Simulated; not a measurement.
Level of theory: DFT PBE, scalar-relativistic, plane waves, PAW. All cells share a 420 eV cutoff and Γ-centred k meshes spaced at most about 0.3 Å⁻¹ (about 0.25 or finer for metals, 2π included). No spin polarisation in the final relaxations.

Formation energies are uncorrected and refer to the elements' standard structures at the same level (N₂ as a molecule).

A relaxed structure of Sc5AlN6 has 10.98 Å³/atom, −1.742 eV/atom against the elements, a gap of 0.14 eV on its mesh:

Space group P-3m1 (No. 164). a = 3.147 Å, b = 3.147 Å, c = 15.362 Å, α = 90.00°, β = 90.00°, γ = 120.00°
```tsv
atom	site	symmetry	x	y	z
Sc	2d	3m.	0.3333	0.6667	0.8295
Sc	2d	3m.	0.6667	0.3333	0.6587
Sc	1a	-3m.	0.0000	0.0000	0.0000
Al	1b	-3m.	0.0000	0.0000	0.5000
N	2c	3m.	0.0000	0.0000	0.7442
N	2d	3m.	0.3333	0.6667	0.5737
N	2d	3m.	0.3333	0.6667	0.0853
```

Q: Ti takes the place of Sc on the same sites, and the cell is relaxed. What changes?

A: Ti5AlN6 has a = 2.980 Å, c = 14.694 Å: 9.42 Å³/atom, −1.60 eV/atom against the elements, no gap on its mesh. The volume per atom changes by -14.2 % and the formation energy by +0.14 eV/atom (from unrounded values). The gap closes. Covalent radii: Sc 1.70 Å, Ti 1.60 Å; electronegativities 1.36 and 1.54. The cell follows the size of the atom. Ti on a site of symmetry -3m is surrounded by 6 N at 2.11 Å; Ti on a site of symmetry 3m has 6 N at 2.11–2.13 Å; around Al lie 6 N at 2.06 Å, 6 Al at 2.98 Å and 6 Ti at 3.01 Å; N on its first site has 6 Ti at 2.11–2.13 Å; 3 more sites not described.

```
CELL_PARAMETERS angstrom
2.98035 0.00000 0.00000
-1.49017 2.58106 0.00000
0.00000 0.00000 14.69358
ATOMIC_POSITIONS crystal
Ti 0.00000 0.00000 0.00000
Ti 0.66667 0.33333 0.16877
Ti 0.33333 0.66667 0.33218
Ti 0.66667 0.33333 0.66782
Ti 0.33333 0.66667 0.83123
Al 0.00000 0.00000 0.50000
N 0.33333 0.66667 0.08369
N 0.00000 0.00000 0.25186
N 0.66667 0.33333 0.42268
N 0.33333 0.66667 0.57732
N 0.00000 0.00000 0.74814
N 0.66667 0.33333 0.91631
```

The two cells were relaxed from separate starts that ended on the same group and sites; neither need be the stable form of its compound. Kohn–Sham gaps at this level usually fall short of measured ones. Cells relaxed within their symmetry can be saddle points.

Cost: of two of the runs behind this (PBE cell relaxation; inputs of 12 atoms), the shorter needed 4.3 min of wall time and the longer 4.8 min, on one thread of Intel Xeon at 2.5 GHz (Skylake/Cascade Lake). Launch command: `dft run input.yaml --threads 1 --pin off --max-ram 2560MiB --backend cpu --events-out ev --progress --plain --runs-dir out`. The hosts were shared, and the program was a development build.
